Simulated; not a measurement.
**Competing defect configurations in antifluorite Mg2Si, charge +1**

Calculated with an electronic-structure code (density functional theory, PAW, plane waves); no spin–orbit coupling unless a column names it. Supercell Mg62NbSi32, charge +1, a = 12.649 Å, b = 12.649 Å, c = 12.649 Å, α = 90.00°, β = 90.00°, γ = 90.00°, the single k point (¼, ¼, ¼) without its symmetry partners. All starts hold the same atoms, so total energies compare directly. Each was relaxed with PBEsol in a fixed cell; other functionals are single points on PBEsol atoms.

Starts (places in fractions of the cell):
- start 1: Nb started on a Mg site and a Mg vacancy, 5.48 Å apart on the ideal sites at (0.375, 0.625, 0.625; 0.125, 0.375, 0.375)
- start 2: Nb started on a Mg site and a Mg vacancy, 4.47 Å apart on the ideal sites at (0.375, 0.625, 0.625; 0.125, 0.375, 0.625)
- start 3: Nb started on a Mg site and a Mg vacancy, 3.16 Å apart on the ideal sites at (0.375, 0.625, 0.625; 0.125, 0.625, 0.625)
- start 4: Nb started on a Mg site and a Mg vacancy, 10.95 Å apart on the ideal sites at (0.375, 0.625, 0.625; 0.875, 0.125, 0.125)

Task: Which start is likely to end lowest, and by about how much?

Result: PBEsol: start 2, by 0.16 eV over the next; r²SCAN: start 2, by 0.14 eV over the next; HSE06: start 2, by 0.15 eV over the next.

| start | PBEsol energy above the lowest (eV) | r²SCAN energy above the lowest (eV) | HSE06 energy above the lowest (eV) | moment (μB; PBEsol, HSE06) | nearest atoms at the end (Å) |
| --- | --- | --- | --- | --- | --- |
| start 1 | 0.19 | 0.21 | 0.21 | 0 (no spin) | Si 2.54, Si 2.55, Si 2.55, Si 2.55 |
| start 2 | 0.00 | 0.00 | 0.00 | 0 (no spin) | Si 2.51, Si 2.55, Si 2.56, Si 2.56 |
| start 3 | 0.16 | 0.14 | 0.15 | 0 (no spin) | Si 2.53, Si 2.53, Si 2.55, Si 2.57 |
| start 4 | 0.31 | 0.35 | 0.35 | 0 (no spin) | Si 2.53, Si 2.55, Si 2.55, Si 2.55 |

The functionals agree on the lowest. By HSE06 the Boltzmann weight of the second against the lowest is about 0.2 at 1000 K, before site counts and vibrations. By HSE06, against the pair started farthest apart (start 4), the nearest (start 3) lies 0.20 eV lower, and the lowest (start 2) binds by 0.35 eV; the far pair isn't yet free of its partner and images. PBEsol nearly closes this host's gap, so charges may not sit on the defect.

Nearest atoms count from the first placed atom, else from the first vacant site. Each end is a point of small forces, not tested as a minimum, and a lower structure may exist that no start reached.

Wall-clock times with 95 atoms in the input: PBEsol relaxation (4 runs), 5.4 to 6.6 s each; r2SCAN single point (4 runs), 6 to 7.3 s each; HSE06 single point (4 runs), 39 to 40 s each. They ran on one NVIDIA GB200 GPU, with 8 threads of Arm Neoverse V2. Launch command: `dft run in.yaml --threads 8 --pin off --max-ram 118750MiB --runs-dir r --events-out ev --progress --plain --backend cuda --devices 0, --max-vram 170GiB`. Each time covers all that its run computed. The machines were shared, and the program was a development build.
